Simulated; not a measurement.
# Two states of FeP

```
Fe P
1.0
     5.16821    2.58411    2.58411
     2.58411    5.16821    2.58411
     2.58411    2.58411    5.16821
Fe P
2 2
Direct
  0.00000 0.00000 0.00000
  0.50000 0.50000 0.50000
  0.25000 0.25000 0.25000
  0.75000 0.75000 0.75000
```

Single point with PBE, with U_eff = 6.74 eV on Fe d (all-electron-ortho-atomic projectors). Cutoff 420 eV, PAW datasets, 6×6×6 Γ-centred k mesh, fermi-dirac filling (width 0.1 eV).

State A: Fe1 up, Fe2 down (collinear spin). State B: Fe1 up, Fe2 up, P3 down, P4 down (collinear spin).

Task: Which state is lower, and how do they differ?

Result: State B is lower by 107.4 meV an atom at zero smearing; in free energy at this smearing B lies -105.9 meV an atom from A.

```
state  free energy (meV/atom)  largest moment in a small sphere (μB)  net moment (μB/cell)  gap on mesh (eV)  pressure (GPa)  largest force (eV/Å)
    A                   105.9                                   3.31                  0.00             metal            -2.8                  0.00
    B                     0.0                                   3.46                  6.25             metal            -0.8                  0.19
```

Origin: a known structure type with other elements, at an estimated volume, so it need not be a known compound. Caveats: the k mesh is coarse if the cell is a metal.

Of two timed runs behind this (inputs of 4 atoms), the shorter needed 45 s of wall time and the longer 4.3 min, on one thread (processor not recorded). The program was a development build.
